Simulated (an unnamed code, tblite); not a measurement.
# MgGeP2 with GFN1-xTB from a Python script

These are simulated results from tblite 0.8.0, not measurements. The cell was built from a prototype and was relaxed with r2SCAN in plane waves (unnamed code). It may be hypothetical. All runs are without spin polarisation.

It is trigonal, P3m1 (No. 156); a = 3.965 Å, c = 6.636 Å in the conventional setting, 22.58 Å³ an atom. Around Mg lie 4 P at 2.43–2.63 Å; around Ge lie 4 P at 2.23–2.48 Å; around P lie 3 Ge at 2.48 Å and 1 Mg at 2.63 Å; around P lie 1 Ge at 2.23 Å and 3 Mg at 2.43 Å.

tblite solves periodic systems at the zone centre alone, so the script builds a cluster of 3×3×2 conventional cells (72 atoms), which folds in a coarse mesh of k points.

run.py reads:

```python
import json
from ase import Atoms
from ase.build import make_supercell
from ase.units import Bohr, GPa, Hartree
from tblite.interface import Calculator

atoms = Atoms(['Mg', 'Ge', 'P', 'P'],
              cell=[[3.964607, 0.0, -0.0], [-1.982304, 3.43345, -0.0], [0.0, -0.0, 6.636181]],
              scaled_positions=[[0.333333, 0.666667, -0.01664], [0.666667, 0.333333, 0.525359], [0.333333, 0.666667, 0.379992], [0.666667, 0.333333, 0.861289]],
              pbc=True)
cluster = make_supercell(atoms, [[3, 0, 0], [0, 3, 0], [0, 0, 2]])
calc = Calculator('GFN1-xTB', cluster.numbers, cluster.positions / Bohr, lattice=cluster.cell[:] / Bohr, periodic=cluster.pbc)
calc.set('temperature', 0.02 / Hartree)
calc.set('max-iter', 150)
res = calc.singlepoint()
levels = res.get('orbital-energies') * Hartree
nv = round(res.get('orbital-occupations').sum() / 2)
cells = len(cluster) // len(atoms)
out = {'energy_per_cell': res.get('energy') * Hartree / cells, 'homo': levels[nv - 1], 'lumo': levels[nv],
       'stress': (-res.get('virial') * Hartree / cluster.get_volume() / GPa).tolist(), 'charges': res.get('charges')[:len(atoms)].tolist(), 'electrons': 2 * nv / cells}
json.dump(out, open('results.json', 'w'))
for key, value in out.items():
    print(key, value)
```

Command: `python run.py`.

What it printed:

```
------------------------------------------------------------
  cycle        total energy    energy error   density error
------------------------------------------------------------
      1     -132.4743707045  -1.3245620E+02   6.4316218E-01
      2     -105.0331644034   2.7441206E+01   1.1172496E+00
      3     -133.9165372280  -2.8883373E+01   3.9783106E-01
      4     -135.7381630961  -1.8216259E+00   3.5607716E-01
      5     -139.2450462464  -3.5068832E+00   1.4355488E-01
      6     -139.2163313023   2.8714944E-02   1.1271649E-01
      7     -139.7856810077  -5.6934971E-01   4.8375224E-02
      8     -139.7636922705   2.1988737E-02   4.8251375E-02
      9     -139.8657267292  -1.0203446E-01   1.7270765E-02
     10     -139.8757229455  -9.9962163E-03   6.0302456E-03
     11     -139.8786570378  -2.9340922E-03   2.3335065E-03
     12     -139.8792893625  -6.3232476E-04   8.4653138E-04
     13     -139.8792680885   2.1274028E-05   9.1057323E-04
     14     -139.8793142515  -4.6163040E-05   6.9562242E-04
     15     -139.8793238299  -9.5784009E-06   3.4278321E-04
     16     -139.8793348582  -1.1028290E-05   1.0770854E-04
     17     -139.8793352811  -4.2286763E-07   6.0666242E-05
     18     -139.8793353774  -9.6359344E-08   4.3658637E-05
     19     -139.8793354875  -1.1004553E-07   2.1957686E-05
     20     -139.8793355027  -1.5249157E-08   2.2882990E-05
     21     -139.8793355236  -2.0893765E-08   4.5411417E-06
------------------------------------------------------------

energy_per_cell -211.46169976474607
homo -7.985095317105122
lumo -7.985090575275743
stress [[1.2767604767384755, -5.95536349047747e-07, 6.111631656706307e-05], [-5.955363486540806e-07, 1.2767598382515617, -3.609833613219405e-05], [6.111631656695588e-05, -3.609833613221993e-05, -1.035027233342624]]
charges [0.2192408747672967, 0.10816985861768233, -0.09573627230216498, -0.23166634543119163]
electrons 16.0
```

The cycle table is in hartree for the whole cluster, and the lines after it are in eV (the energy for one cell). The printed stress is in GPa and positive in compression, and the pressure is its mean diagonal.

GFN1-xTB gives no gap at the points read. On the same cell, plane-wave PBE (unnamed code, 12×12×4 k points and the special points) gives no gap (an overlap of 0.12 eV at the points read) and r2SCAN no gap (an overlap of 0.12 eV at the points read); on shared hosts these took about 18 and 46 core-seconds on the 4-atom cell.

The same script was run on cells scaled at fixed shape and fractional coordinates:

```tsv
volume (Å³/atom)	energy (meV/atom)	pressure (GPa, positive in compression)	gap (eV)
19.87	101.6	12.89	0.00
21.23	24.8	5.65	0.00
22.58	0.0	0.51	0.00
23.94	10.9	-2.88	0.04
25.29	46.8	-5.52	0.12
```

A Birch-Murnaghan fit puts the minimum at 22.77 Å³/atom, 0.8 % above the given cell, with a bulk modulus of 67.1 GPa at fixed shape.

xTB was fitted mostly to molecules, and a small cluster samples few k points, so gaps, pressures and kinks along a curve can be far from a solid's.

Spin-orbit coupling is left out.
